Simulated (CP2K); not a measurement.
Runs of CP2K 2026.2 on SnGe. Symmetry: Fm-3m, No. 225, cubic system. The conventional cell has a = 5.802 Å, b = 5.802 Å, c = 5.802 Å, α = 90.00°, β = 90.00°, γ = 90.00°. Around Sn (site symmetry m-3m) lie 6 Ge at 2.90 Å. Around Ge (site symmetry m-3m) lie 6 Sn at 2.90 Å. The cell was built by a generator and needn't be a form met in nature.

```tsv
task	potentials or basis	points a segment of the path (NPOINTS)	bands added on the path	gap on the mesh (eV)	pressure (GPa)	V0 of scaled cells (Å³/atom)	B0 (GPa)
equation of state	POTENTIAL_UZH Sn GTH-PBE-q14, Ge GTH-PBE-q4; TZVP-MOLOPT-PBE-GTH basis	-	-	-	-	(b)	57
band structure	POTENTIAL_UZH Sn GTH-PBE-q14, Ge GTH-PBE-q4; TZVP-MOLOPT-PBE-GTH basis	6	2	none	0.2	-	-
band structure	POTENTIAL_UZH Sn GTH-PBE-q4, Ge GTH-PBE-q4; TZVP-MOLOPT-PBE-GTH basis	6	2	none	(a)	-	-
equation of state	POTENTIAL_UZH Sn GTH-PBE-q4, Ge GTH-PBE-q4; TZVP-MOLOPT-PBE-GTH basis	-	-	-	-	24.80	56
```

Alike in all rows: level PBE; no spin polarisation; cell as given; k mesh 8 × 8 × 8; smearing fermi-dirac 0.05 eV.

Q: Estimate the missing entries.

A: (a) 0.9; (b) 24.51.

Caveats: the basis of atomic orbitals isn't converged, which shifts pressures, moduli and gaps; spin-orbit coupling is left out, which moves the levels of the heavy elements (some runs).

A k mesh can miss the band edges, and the runs leave out spin-orbit coupling on Ge, Sn.

A gap of «none» marks a metal or a gap under the smearing width.

The runs don't all hold the same shells in valence.

Wall-clock times with 2 atoms in the input: PBE band structure (2 runs), 20 to 48 s each; PBE equation of state (2 runs), 2.6 to 6.4 min each. They ran on one thread of Arm Neoverse V2. The times give a sense of scale, and aren't a controlled comparison. The hosts were shared, so the times are rough.
